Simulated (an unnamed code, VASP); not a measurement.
## Two plane-wave programs on Be4Se

```
Be Se
1.0
     3.88137    0.00000    0.00000
     0.00000    3.88137    0.00000
     0.00000    0.00000    3.88137
Be Se
4 1
Direct
  0.00000 0.00000 0.00000
  0.50000 0.50000 0.00000
  0.50000 0.00000 0.50000
  0.00000 0.50000 0.50000
  0.50000 0.50000 0.50000
```

Change from the starting cell: species swapped into the Mn4N type (Pm-3m, No. 221).

Alike in both runs: task relaxation of cell and atoms; functional PBE; k mesh 4 × 4 × 4; occupations gaussian, width 0.1 eV; no spin polarisation.

|  | VASP | unnamed code |
| --- | --- | --- |
| version | VASP 6.6.1 | unnamed code |
| potentials or method | VASP PAW PBE potentials, release 64 (Be, Se) | scalar-relativistic, plane waves, PAW |
| plane-wave cutoff (eV) | 600 | 420 |
| valence electrons in the cell | 14 | 24 |

```csv
,VASP,unnamed code,unnamed code less VASP
"gap on the k mesh at the Fermi level, each at its own relaxed structure (eV)",none,none,-
relaxed volume (Å³/atom),15.54,15.47,-0.068
relaxed cell length with the largest relative difference (Å),4.267,4.261,-0.0062
energy change over the relaxation (meV/atom),-275,-269,+5.6
```

A gap of «none» marks a metal or a gap that the smearing closes. The two sets of potentials don't hold the same shells in valence.

Caveats: the k mesh is coarse (spacing up to 0.40 Å⁻¹), so the values aren't converged; the volume moved by over 15 % (VASP).

Run times:

|  | VASP | unnamed code |
| --- | --- | --- |
| wall time | not given | 5.1 s |
| run on | 1 core | 1 thread |
| processor | AMD EPYC 7R43 (Zen 3) | Arm Neoverse V2 |
| launch command | `mpirun -np 1 vasp_std > vasp.out` | `dft run input.yaml --threads 1 --pin off --max-ram 2560MiB --backend cpu --events-out ev --progress --plain --runs-dir out` |

Each run was timed once on a host shared with other jobs, which can slow it. The unnamed code's time covers its whole relaxation, of 6 steps. The unnamed code was a development build. These times show the scale of the cost.
